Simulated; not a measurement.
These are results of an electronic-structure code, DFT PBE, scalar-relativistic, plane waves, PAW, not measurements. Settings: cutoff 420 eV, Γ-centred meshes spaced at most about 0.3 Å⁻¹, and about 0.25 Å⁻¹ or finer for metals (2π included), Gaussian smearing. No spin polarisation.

Each guess is relaxed in cell and atoms at zero pressure, on a coarse mesh first where it starts far from rest and then on a converged one. The steps can't lower the symmetry of the start, but it can rise. Energies are static (0 K, no zero-point motion).

Two unrelaxed guesses for Ba2HfC2:

Guess 1.

```xyz
5
Lattice="5.3766 0.0000 0.0000 -2.6883 4.6563 0.0000 0.0000 0.0000 4.9830" Properties=species:S:1:pos:R:3 pbc="T T T"
Ba    0.0000    3.1042    1.3623
Ba    2.6883    1.5521    3.6206
Hf    0.0000    0.0000    0.0000
C     0.0000    0.0000    3.0879
C     0.0000    0.0000    1.8951
```

Guess 2.

```xyz
5
Lattice="4.6515 0.0000 0.0000 0.0000 4.6515 0.0000 0.0000 0.0000 6.2656" Properties=species:S:1:pos:R:3 pbc="T T T"
Ba    0.0000    2.3257    3.1328
Ba    2.3257    0.0000    3.1328
Hf    0.0000    0.0000    0.0000
C     2.3257    2.3257    1.2473
C     2.3257    2.3257    5.0183
```

Question: Where do they end, and which end is lower?

Answer: Guess 1 ends lower, by 0.65 eV/atom. Guess 1: P-3m1 at 24.9 Å³/atom → P-3m1 at 27.1 Å³/atom; Guess 2: P4/mmm at 27.1 Å³/atom → P4/mmm at 26.0 Å³/atom. Counting C atoms around Ba and Hf (those within 1.25 times the shortest such distance or 1.15 times the sum of covalent radii, 1.27 where that leaves under three; a plus sign parts nearer from farther groups; the shortest distance is added where it exceeds 1.18 times the sum of covalent radii), the end of guess 1 has Ba 3+3, Hf 2 and the end of guess 2 has Ba 4, Hf 8 from 3.7 Å. The end of guess 1 and the end of guess 2 both hold C–C pairs. End of guess 1. Conventional cell: a = 5.235 Å, c = 5.706 Å. Around Ba lie 3 C at 3.03 Å, 3 C at 3.39 Å, 3 Ba at 3.48 Å and 3 Hf at 3.62 Å; Hf is surrounded by 2 C at 2.18 Å, 2 C at 3.53 Å and 6 Ba at 3.62 Å; C has 1 C at 1.35 Å, 1 Hf at 2.18 Å, 3 Ba at 3.03 Å and 3 Ba at 3.39 Å. End of guess 2. Conventional cell: a = 5.217 Å, c = 4.775 Å. Around Ba lie 4 C at 3.14 Å, 4 Hf at 3.54 Å, 4 Ba at 3.69 Å and 4 C at 4.00 Å; Hf has 8 Ba at 3.54 Å and 8 C at 3.74 Å; C is surrounded by 1 C at 1.28 Å, 4 Ba at 3.14 Å, 1 C at 3.50 Å, 4 Hf at 3.74 Å and 4 Ba at 4.00 Å.

Ends held by symmetry can be saddle points. Neither end is the lowest form computed: that has space group C2/m (No. 12) and lies 122 meV/atom below the better end. Even the lowest of the cells shown lies +0.31 eV/atom against the elements. Spin–orbit coupling, which can matter for Hf, is left out. Some candidate types were left out of the draw beforehand, so a known form may be missing.
